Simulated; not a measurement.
BP built on the zincblende prototype was relaxed with r2SCAN, strained in 3 ways (changes of length per length), its atoms relaxed again with r2SCAN, and run with r2SCAN. Calculated for a static, non-magnetic cell.

Xy shear, engineering strain (angle) +4.13 %. Input:
```yaml
crystal:
  lattice:
    - [0.0468407189, 2.268315684, 2.268315684]
    - [2.268315684, 0.0468407189, 2.268315684]
    - [2.3151564028, 2.3151564028, -1.0e-10]
  atoms:
    - { symbol: B, position: [0.001593299, 0.001593299, -0.001593299] }
    - { symbol: P, position: [0.248406701, 0.248406701, 0.251593299] }
kpoints:
  mp_grid: { grid: [10, 10, 10] }
  band_path:
    path:
      - [0.0, 0.0, 0.0]
      - [-0.5, -0.5, 0.0]
      - [-0.375, -0.375, 0.25]
      - [-0.375, 0.0, 0.375]
      - [0.0, 0.0, 0.5]
      - [-0.5, -0.25, 0.25]
    npoints: 1
hamiltonian:
  xc: r2scan
scf:
  occupations: { method: fixed }
  n_extra_bands: 4
output:
  forces: true
  stress: true
  eigenvalues: true
```

Main results, then levels in eV from the Fermi energy at the points of the path (names of the unstrained zone, bands numbered from 0):
```
Crystal: 2 atoms, lattice volume = 23.332 Å³
Basis set: ecut = 500 eV, 585 PW (Γ)
Symmetry: 4 space group operations
Space group: Imm2 (ITA 44)
k-points: 171 of 1000 (time reversal used)
Free energy (F): -916.662589 eV
Fermi energy:    9.437019 eV
--- Forces (eV/Å), atoms counted from 1 ---
  atom   1  B       0.00000      0.00000      0.00153
  atom   2  P       0.00000      0.00000    -0.00150
--- Stress (GPa, compression-positive) ---
        0.346656      -8.165086       0.000000
       -8.165086       0.346656       0.000000
        0.000000       0.000000      -0.039538
  P = ⅓ Tr σ = 0.2179 GPa (2.179 kbar)
```
```tsv
point	band_0	band_1	band_2	band_3	band_4	band_5	band_6
Γ	-16.475	-0.348	-0.206	0.000	3.066	3.344	3.789
X	-11.323	-9.329	-4.884	-4.179	1.026	2.023	12.617
U	-11.501	-8.862	-6.776	-3.574	2.606	5.566	10.190
K	-11.327	-8.885	-6.703	-3.895	2.190	6.236	10.020
L	-13.150	-9.725	-1.953	-1.842	4.171	4.823	5.093
W	-11.039	-8.792	-6.132	-5.919	5.453	6.929	7.365
```

With r2SCAN the valence top lies at Γ and the conduction bottom at X, 1.03 eV higher; the smallest vertical gap, at Γ, is 3.07 eV. The mean pressure at these positions is +0.22 GPa, compression counted positive.

Task: Uniaxial +1.88 % along x, other directions held gives these blocks instead:
```yaml
crystal:
  lattice:
    - [0.0, 2.268315684, 2.268315684]
    - [2.3109600188, 0.0, 2.268315684]
    - [2.3109600188, 2.268315684, 0.0]
  atoms:
    - { symbol: B, position: [0.0, 0.0, 0.0] }
    - { symbol: P, position: [0.25, 0.25, 0.25] }
kpoints:
  mp_grid: { grid: [10, 10, 10] }
  band_path:
    path:
      - [0.0, 0.0, 0.0]
      - [-0.5, -0.5, 0.0]
      - [-0.375, -0.375, 0.25]
      - [-0.375, 0.0, 0.375]
      - [0.0, 0.0, 0.5]
      - [-0.5, -0.25, 0.25]
      - [0.411458, 0.0, 0.411458]
    npoints: 1
```
What comes out?

Result:
```
Crystal: 2 atoms, lattice volume = 23.781 Å³
Basis set: ecut = 500 eV, 609 PW (Γ)
Symmetry: 8 space group operations
Space group: I-4m2 (ITA 119)
k-points: 102 of 1000 (time reversal used)
Free energy (F): -916.677934 eV
Fermi energy:    9.058651 eV
--- Forces (eV/Å), atoms counted from 1 ---
  atom   1  B       0.00000      0.00000      0.00000
  atom   2  P       0.00000      0.00000      0.00000
--- Stress (GPa, compression-positive) ---
       -6.661325       0.000000       0.000000
        0.000000      -1.258820       0.000000
        0.000000       0.000000      -1.258820
  P = ⅓ Tr σ = -3.0597 GPa (-30.597 kbar)
```
```tsv
point	band_0	band_1	band_2	band_3	band_4	band_5	band_6
Γ	-16.179	-0.197	0.000	0.000	3.473	3.473	3.586
X	-11.051	-9.057	-4.439	-4.400	1.401	1.755	12.496
U	-11.115	-8.645	-6.455	-3.789	2.245	6.188	10.113
K	-11.115	-8.645	-6.455	-3.789	2.245	6.188	10.113
L	-12.755	-9.451	-2.040	-1.787	3.872	4.872	5.002
W	-10.800	-8.582	-5.903	-5.676	5.495	6.830	7.386
(0.411,0,0.411)	-12.160	-7.730	-4.254	-4.211	1.290	2.372	11.478
```
The r2SCAN gap is indirect, 1.29 eV (Γ to Γ–X (0.82 of the way from Γ)), below the direct gap of 3.47 eV at Γ. The mean pressure at these positions is -3.06 GPa, compression counted positive.

Uniaxial -2.47 % along z, other directions held. These blocks change:
```yaml
crystal:
  lattice:
    - [0.0, 2.268315684, 2.2122882866]
    - [2.268315684, 0.0, 2.2122882866]
    - [2.268315684, 2.268315684, 0.0]
  atoms:
    - { symbol: B, position: [0.0, 0.0, 0.0] }
    - { symbol: P, position: [0.25, 0.25, 0.25] }
kpoints:
  mp_grid: { grid: [10, 10, 10] }
  band_path:
    path:
      - [0.0, 0.0, 0.0]
      - [-0.5, -0.5, 0.0]
      - [-0.375, -0.375, 0.25]
      - [-0.375, 0.0, 0.375]
      - [0.0, 0.0, 0.5]
      - [-0.5, -0.25, 0.25]
      - [0.414062, 0.414062, 0.0]
    npoints: 1
output:
  forces: true
  stress: true
  eigenvalues: true
  write_density: true
  write_potential: true
  elf: true
  volumetric_format: npy
```

```
Crystal: 2 atoms, lattice volume = 22.766 Å³
Basis set: ecut = 500 eV, 569 PW (Γ)
Symmetry: 8 space group operations
Space group: I-4m2 (ITA 119)
k-points: 102 of 1000 (time reversal used)
Free energy (F): -916.670823 eV
Fermi energy:    9.766142 eV
--- Forces (eV/Å), atoms counted from 1 ---
  atom   1  B       0.00000      0.00000      0.00000
  atom   2  P       0.00000      0.00000      0.00000
--- Stress (GPa, compression-positive) ---
        2.050751       0.000000       0.000000
        0.000000       2.050751       0.000000
        0.000000       0.000000       9.158191
  P = ⅓ Tr σ = 4.4199 GPa (44.199 kbar)
```
```tsv
point	band_0	band_1	band_2	band_3	band_4	band_5	band_6
Γ	-16.690	-0.256	-0.256	0.000	3.370	3.524	3.524
X	-11.207	-9.294	-4.809	-4.809	1.085	1.452	13.014
U	-11.328	-8.882	-6.831	-4.155	1.954	5.974	10.329
K	-11.434	-9.063	-6.861	-3.870	2.298	6.476	10.273
L	-13.093	-9.880	-2.246	-1.905	3.994	4.697	5.066
W	-11.051	-8.896	-6.256	-6.042	5.426	6.842	7.674
(0.414,0.414,0)	-12.377	-7.918	-4.623	-4.623	0.978	2.068	12.043
```

The r2SCAN gap is indirect, 0.98 eV (Γ to Γ–X (0.83 of the way from Γ)), below the direct gap of 3.37 eV at Γ. The mean pressure at these positions is +4.42 GPa, compression counted positive.

Timing: 3 timed runs behind this (r2SCAN single point; inputs of 2 atoms) took 1.1 to 1.8 s of wall time each, on 4 threads of Intel Xeon 6975P-C (Granite Rapids). Launch command: `dft run input.yaml --threads 4 --pin off --max-ram 3686MiB --backend cpu --events-out ev --progress --plain --runs-dir out`. The hosts were shared with other jobs. The program was a development build.
